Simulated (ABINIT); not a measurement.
# TiAs: single point with PBE

The system is TiAs.

```
Ti As
1.0
     1.82687   -2.42817    0.00000
     1.82687    2.42817    0.00000
     0.00000    0.00000    3.54223
Ti As
1 1
Direct
  0.00534 0.00093 0.01768
  0.48662 0.49587 0.49378
```

The cell was built by a generator and needn't be a form met in nature.

The cell isn't the ideal one: atoms moved at random, drawn with an rms of 0.05 Å.

```
Program             : ABINIT 10.8.3 (patched build)
Task                : single point
Functional          : PBE
Potentials or basis : JTH PAW PBE v2.0
Cutoff              : 408 eV
k mesh              : 9 × 9 × 8
Occupations         : fermi-dirac, width 0.05 eV
Spin                : no spin polarisation
```

```json
{
  "Pressure": "7.6 GPa",
  "Largest force": "0.979 eV/Å",
  "Band gap on the k mesh": "none (metal or under the smearing width)",
  "Valence electrons inside the program's atomic spheres": "Ti 10.26; As 12.74"
}
```

Forces on the atoms (eV/Å):
```
Ti  -0.453 -0.053 -0.867
As   0.453  0.053  0.867
```

Stress tensor (GPa, compression positive):
```
 8.18  0.04  0.84
 0.04  7.34 -0.09
 0.84 -0.09  7.28
```

Levels at points of the mesh, in eV from the Fermi level:
| k point | band 9 | band 10 | band 11 | band 12 | band 13 | band 14 | band 15 | band 16 | band 17 | band 18 |
| --- | --- | --- | --- | --- | --- | --- | --- | --- | --- | --- |
| (0.00, 0.00, 0.00) | -33.20 | -14.19 | -2.47 | -1.71 | -1.10 | 0.60 | 1.13 | 1.48 | 1.75 | 2.47 |
| (0.00, 0.00, 0.50) | -33.20 | -12.86 | -7.33 | -1.95 | -0.72 | 0.78 | 0.89 | 1.55 | 3.90 | 6.48 |

Run time: 2.1 min on 1 thread of Arm Neoverse V1, with other jobs on the host, peak memory 0.2 GiB.
